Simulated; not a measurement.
Ribbons are cut from the relaxed Te2Mo monolayer (P-3m1, bond 2.75 Å, gap on the mesh 0.00 eV); N counts dimer lines (armchair) or zigzag chains, and the edge energy is per length, the mean of both edges over the sheet.

Computed with DFT PBE, scalar-relativistic, plane waves, PAW.

Cutoff 420 eV, Gaussian smearing of 0.05 eV, energies at zero smearing, symmetry of each start kept, no spin polarisation.

Q: Order these by edge energy, lowest first.
A. zigzag, N = 3
B. armchair, N = 6

A: A (0.082 eV/Å), B (0.085 eV/Å).

```json
{"start": "zigzag, N = 3", "atoms": "9", "k mesh": "1×1×25", "edge energy (eV/Å)": "0.082", "period (Å)": "3.418", "gap on the mesh (eV)": "0"}
{"start": "armchair, N = 6", "atoms": "18", "k mesh": "1×1×9", "edge energy (eV/Å)": "0.085", "period (Å)": "6.137", "gap on the mesh (eV)": "0.11"}
```

Spin-orbit coupling is left out, which matters for the bands of heavy elements. The gap is read on a mesh, which can miss the band edges, so it can be too wide.

Gaps under about 0.2 eV rest on few k points and may close between them. Edges run without spin may have a lower magnetic state.

Cost: 2 runs of about 28 core-minutes in all, on Intel Xeon Platinum 8488C (Sapphire Rapids) (shared hosts).